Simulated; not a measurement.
Below is a relaxed structure of SiC5. The cell was found from a proposed guess, not taken from experiment.

The calculation used DFT PBE, scalar-relativistic, plane waves, PAW. Cutoff 420 eV, Γ-centred mesh, Gaussian smearing, no spin polarisation.

```xyz
12
Lattice="4.6504 0.0000 0.0000 -2.3252 4.0274 0.0000 0.0000 0.0000 7.5295" Properties=species:S:1:pos:R:3 pbc="T T T"
Si    0.0000    0.0000    5.6471
Si    0.0000    0.0000    1.8824
C     2.8824    0.0000    5.6471
C     0.0000    2.6849    5.6471
C     2.3252    1.3425    5.6471
C    -1.4412    2.4962    5.6471
C     0.8840    1.5312    5.6471
C     1.4412    2.4962    1.8824
C     2.3252    1.3425    1.8824
C     0.0000    2.6849    1.8824
C    -0.8840    1.5312    1.8824
C     1.7680    0.0000    1.8824
```

The zero of energy is the elements' standard structures at the same level; no fitted shifts are applied.

Question: Find its symmetry and describe it.

Answer: P6_3/mcm (No. 193). Conventional cell: a = 4.650 Å, c = 7.529 Å. Si has 3 C at 1.77 Å; C on a site of symmetry m2m has 2 C at 1.45 Å and 1 Si at 1.77 Å; C on a site of symmetry -6 is surrounded by 3 C at 1.45 Å.

Question: What is its formation energy per atom?

Answer: +0.39 eV/atom. A positive value: parting into the elements would lower its energy.

Question: Is it a metal?

Answer: There is no gap on the 12×12×4 mesh, but valence and conduction bands overlap by only 0.05 eV, so at this level it is a semimetal.

The last run used a 12×12×4 mesh (in the run's order of axes) for its 12-atom cell and Gaussian smearing of 0.10 eV. Weakly bound directions are ill-defined at this level, which has no dispersion term. The zero gap may come from the functional, which often closes small gaps, or the cell may be a true semimetal. The reference form of C is held partly by dispersion forces, which this level lacks. A later test with randomly moved atoms came back to the same energy, though modes that don't fit the test's cell weren't probed.

Wall times with 12 atoms in the input, where recorded: PBE single point (2 runs), 28 to 29 s each; PBE cell relaxation (2 runs), 14 s to 3.2 min each. They ran on one thread of Arm Neoverse V2. Launch command: `dft run input.yaml --threads 1 --pin off --max-ram 2560MiB --backend cpu --events-out ev --progress --plain --runs-dir out`. Each time covers all that its run computed. The hosts were shared with other jobs. The program was a development build.
